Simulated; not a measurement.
## Mg₃ZnS₄ (P-43m) at 2 levels of theory

One geometry, relaxed with PBE; plane waves with PAW potentials, scalar-relativistic. No spin polarisation. Gaps are the least over mesh and band path; pressure is positive in compression.

```cif
data_structure
_symmetry_space_group_name_H-M 'P-43m'
_symmetry_Int_Tables_number 215
_cell_length_a 5.6349
_cell_length_b 5.6349
_cell_length_c 5.6349
_cell_angle_alpha 90.000
_cell_angle_beta 90.000
_cell_angle_gamma 90.000
_cell_volume 178.92
loop_
_atom_site_label
_atom_site_type_symbol
_atom_site_symmetry_multiplicity
_atom_site_Wyckoff_symbol
_atom_site_fract_x
_atom_site_fract_y
_atom_site_fract_z
_atom_site_occupancy
Mg1 Mg 3 c 0.50000 0.00000 0.50000 1
Zn1 Zn 1 a 0.00000 0.00000 0.00000 1
S1 S 4 e 0.24410 0.75590 0.75590 1
```

```
level  cutoff (eV)  k mesh  gap (eV)  pressure (GPa)
  PBE          420   4×4×4      2.88             0.0
```

**Question.** What comes out on the same cell with r2SCAN?

**Answer.**
```tsv
level	cutoff (eV)	k mesh	gap (eV)	pressure (GPa)
r2SCAN	500	4×4×4	3.48	-1.3
```

The structure comes from a generated guess; another structure or a mixture of phases may lie lower.

Wall times with 8 atoms in the input, where recorded: PBE cell relaxation, 15 s; r2SCAN single point, 1.8 min; PBE single point, 1.8 min. They ran on one thread of Intel Xeon 6975P-C (Granite Rapids). The times give a sense of scale, and aren't a controlled comparison. The hosts were shared, so the times are rough. The program was a development build.
